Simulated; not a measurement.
Two free-standing sheets computed with an electronic-structure code: OsBr2 (1T monolayer, relaxed with r2SCAN, a = 3.794 Å); SnF2 (2H monolayer, relaxed with r2SCAN, a = 3.599 Å). These are one-electron levels of isolated sheets against the vacuum level; interface dipoles and quasiparticle corrections are left out. Simulated, non-magnetic, generated structures, which need not be known phases.

| level | OsBr2 valence top (eV) | OsBr2 conduction bottom (eV) | SnF2 valence top (eV) | SnF2 conduction bottom (eV) |
| --- | --- | --- | --- | --- |
| r2SCAN | -4.63 | -2.98 | -7.14 | -4.61 |
| HSE06 | -5.28 | -2.62 | -7.66 | -4.51 |
| HSE06+SOC | -5.19 | -2.57 | -7.64 | -4.53 |
| PBE0 | -5.67 | -2.25 | -8.04 | -4.18 |

(1) Work out the band offsets of the pair with HSE06+SOC.

(2) Which type of alignment is that, and where do carriers collect?

(3) What is the lattice mismatch?

(4) Do the edges of OsBr2 straddle the water redox levels at pH 0, −4.44 and −5.67 eV?

Answers

(1) Valence offset: -5.19 − (-7.64) = 2.45 eV, with OsBr2 on top. Conduction offset: |-2.57 − (-4.53)| = 1.96 eV, with SnF2 lower.

(2) Type II: holes collect in OsBr2 and electrons in SnF2, across an interlayer gap of -4.53 − (-5.19) = 0.66 eV. All levels in the table give this type.

(3) (3.599 − 3.794)/3.794 = -5.1 %, so a stack forms a moiré pattern or strains both layers.

(4) The conduction bottom, -2.57 eV, lies 1.87 eV above H⁺/H₂, and the valence top, -5.19 eV, 0.48 eV above O₂/H₂O: no.

Only the levels marked +SOC include spin-orbit coupling.

Where an edge lies off the special points, it is a point of the mesh or the k point where a search put PBE's edge or least direct gap, reused for the other functionals, whose own edges may lie a little apart.

The meshes of the hybrids are coarse, so their gaps aren't converged to the digits shown.

Time and hardware: 14 timed runs behind this (inputs of 3 atoms) took 6.3 s to 2 min of wall time each (median 35 s), on 2 threads of AMD EPYC 7R13 (Zen 3), plus one NVIDIA H100 GPU for 10 of the runs. Among them: PBE band structure (2 runs), 6.3 to 6.6 s each on 2 threads; PBE relaxation (2 runs), 16 s to 2 min each on one NVIDIA H100 GPU, with 2 threads. Each time covers all that its run computed. The hosts were shared, and the program was a development build.
